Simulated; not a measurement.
# LuBi: a single-point run

The task is a single-point run on LuBi. The structure is shown as the input types it.

Method: density functional or hybrid calculation with the settings of its input, plane waves (as first typed).

1 further run of the same task is left out (for a known fault of the program).

## 1. The structure to begin with

Symmetry: Fm-3m, No. 225, cubic system. Conventional cell: a = 6.204 Å, b = 6.204 Å, c = 6.204 Å, α = 90.00°, β = 90.00°, γ = 90.00°. Around Lu (site symmetry m-3m) lie 6 Bi at 3.10 Å. Around Bi (site symmetry m-3m) lie 6 Lu at 3.10 Å.

Coordinates:

```cif
data_structure
_symmetry_space_group_name_H-M 'Fm-3m'
_symmetry_Int_Tables_number 225
_cell_length_a 6.2038
_cell_length_b 6.2038
_cell_length_c 6.2038
_cell_angle_alpha 90.000
_cell_angle_beta 90.000
_cell_angle_gamma 90.000
_cell_volume 238.76
loop_
_atom_site_label
_atom_site_type_symbol
_atom_site_symmetry_multiplicity
_atom_site_Wyckoff_symbol
_atom_site_fract_x
_atom_site_fract_y
_atom_site_fract_z
_atom_site_occupancy
Lu1 Lu 4 a 0.00000 0.00000 0.00000 1
Bi1 Bi 4 b 0.50000 0.00000 0.00000 1
```

## 2. The calculation

File input.yaml:

```yaml
crystal:
  lattice:
    - [0.0, 3.1018917085, 3.1018917085]
    - [3.1018917085, 0.0, 3.1018917085]
    - [3.1018917085, 3.1018917085, 0.0]
  atoms:
    - { symbol: Lu, position: [0.0, 0.0, 0.0] }
    - { symbol: Bi, position: [0.5, 0.5, 0.5] }
kpoints:
  mp_grid: { grid: [2, 4, 6] }
hamiltonian:
  xc: pbe
scf:
  occupations: { method: fermi_dirac, width: 0.02 }
  n_extra_bands: 4
output:
  forces: true
  stress: true
  eigenvalues: true
```

Started as:

```console
$ dft run input.yaml --threads 4 --pin off --max-ram 3686MiB --backend cpu --events-out ev --progress --plain --runs-dir out
```

Q: Will this input give a usable result? If not, why, and what should change?

The program finished normally, with warnings (symmetry narrowed by mesh). Its log warns: «crystal.symmetry: narrowed to the stabiliser of the k-point mesh — unitary ops 48 → 4; excluded 44 operations that carry a point of the 2×4×6 mesh (shift [0, 0 ...»

The suspect setting: kpoints.mp_grid.grid is [2, 4, 6]. The mesh doesn't respect the lattice's symmetry: fewer operations survive, and spurious anisotropy appears.

To check: set kpoints.mp_grid.grid to [6, 6, 6].

Time and hardware: of two timed runs behind this (inputs of 2 atoms), the shorter took 1.1 s of wall time and the longer 1.7 s, on 4 threads of Arm Neoverse N1. Among them: PBE single point, 1.1 s. The hosts were shared with other jobs. The program was a development build.
